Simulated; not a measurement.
**LaIr2Si2 (ThCr2Si2 type): equation of state**

The task here is to estimate one member of a computed series from the others.

Program: an electronic-structure code. Level of theory: DFT r²SCAN, scalar-relativistic, plane waves, PAW. These are calculated values, not measurements.

2 further runs of the same task are left out: 1 that didn't finish, 1 set aside as unsound or not needed.

### The starting structure

The structure is tetragonal, space group I4/mmm (No. 139). The conventional cell has a = 4.128 Å, b = 4.128 Å, c = 10.362 Å, α = 90.00°, β = 90.00°, γ = 90.00°. La (site symmetry 4/mmm) has 8 Si at 3.21 Å and 8 Ir at 3.31 Å as nearest neighbours. Ir (site symmetry -4m2) is surrounded by 4 Si at 2.41 Å. Si (site symmetry 4mm) is surrounded by 4 Ir at 2.41 Å and 1 Si at 2.69 Å and 4 La at 3.21 Å.

Structure file:

```cif
data_structure
_symmetry_space_group_name_H-M 'I4/mmm'
_symmetry_Int_Tables_number 139
_cell_length_a 4.1279
_cell_length_b 4.1279
_cell_length_c 10.3622
_cell_angle_alpha 90.000
_cell_angle_beta 90.000
_cell_angle_gamma 90.000
_cell_volume 176.57
loop_
_atom_site_label
_atom_site_type_symbol
_atom_site_symmetry_multiplicity
_atom_site_Wyckoff_symbol
_atom_site_fract_x
_atom_site_fract_y
_atom_site_fract_z
_atom_site_occupancy
La1 La 2 a 0.00000 0.00000 0.00000 1
Ir1 Ir 4 d 0.00000 0.50000 0.25000 1
Si1 Si 4 e 0.00000 0.00000 0.37041 1
```

This cell comes from an earlier session at r²SCAN: 17.657 Å³/atom at -0.01 GPa, on a 10×10×10 mesh.

Volume factors to run: 0.980, 1.020, 0.960, 1.040, 1.070.

Set-up of the first run:

Contents of input.yaml:

```yaml
crystal:
  lattice:
    - [-2.0500919581, 2.0500919581, 5.146319735]
    - [2.0500919581, -2.0500919581, 5.146319735]
    - [2.0500919581, 2.0500919581, -5.146319735]
  atoms:
    - { symbol: La, position: [0.0, 0.0, 0.0] }
    - { symbol: Ir, position: [0.75, 0.25, 0.5] }
    - { symbol: Ir, position: [0.25, 0.75, 0.5] }
    - { symbol: Si, position: [0.370412853, 0.370412853, 0.0] }
    - { symbol: Si, position: [0.629587147, 0.629587147, 0.0] }
basis:
  ecutwfc: 500
  ecutrho_ratio: 4
kpoints:
  mp_grid: { grid: [10, 10, 10] }
hamiltonian:
  xc: r2scan
scf:
  occupations: { method: gaussian, width: 0.05 }
output:
  forces: true
  stress: true
  eigenvalues: true
relax:
  f_tol: 0.01
  max_steps: 40
  cell: { stress_tol: 0.1, fix: [volume] }
```

On the command line:

```console
dft run input.yaml --threads 4 --pin off --max-ram 8192MiB --backend cpu --events-out ev --progress --plain --runs-dir out
```

Among the steps run: Volume × 0.980; Scaling the volume by 1.020; Scaling the volume by 0.960; At 1.040 of the relaxed volume; Volume × 1.070.

One of the session's tables, all rows but one given; the rest of the session is left out.

It belongs to the step «Energy and pressure against volume». 

| volume (Å³/atom) | energy (meV/atom) | pressure (GPa) |
| --- | --- | --- |
| 16.950 | 14.36 | 6.79 |
| 17.303 | 3.45 | 3.18 |
| 17.657 | 0.00 | -0.01 |
| 18.010 | ? | ? |
| 18.363 | 11.78 | -5.09 |
| 18.893 | 33.47 | -7.88 |

Q: Estimate the row for volume (Å³/atom) = 18.010 from the others.

Worked estimate for «energy (meV/atom)». A straight line through the neighbours (17.657, 0.00) and (18.363, 11.78) gives 0.00 + (11.78 − 0.00) × (18.010 − 17.657) / (18.363 − 17.657) = 5.89; a parabola fitted to 4 rows on both sides gives 3.26.

**Answer.** energy (meV/atom): 3.08; pressure (GPa): -2.74. In «energy (meV/atom)» the line misses by +2.81 and the parabola by +0.18.

Wall time of the runs with 5 atoms in the input, where recorded: r2SCAN fixed-volume relaxation (5 runs), 40 to 48 s each; r2SCAN single point, 52 s. They ran on 4 threads of Arm Neoverse V2. The times give a sense of scale, and aren't a controlled comparison. The hosts were shared, and the program was a development build.
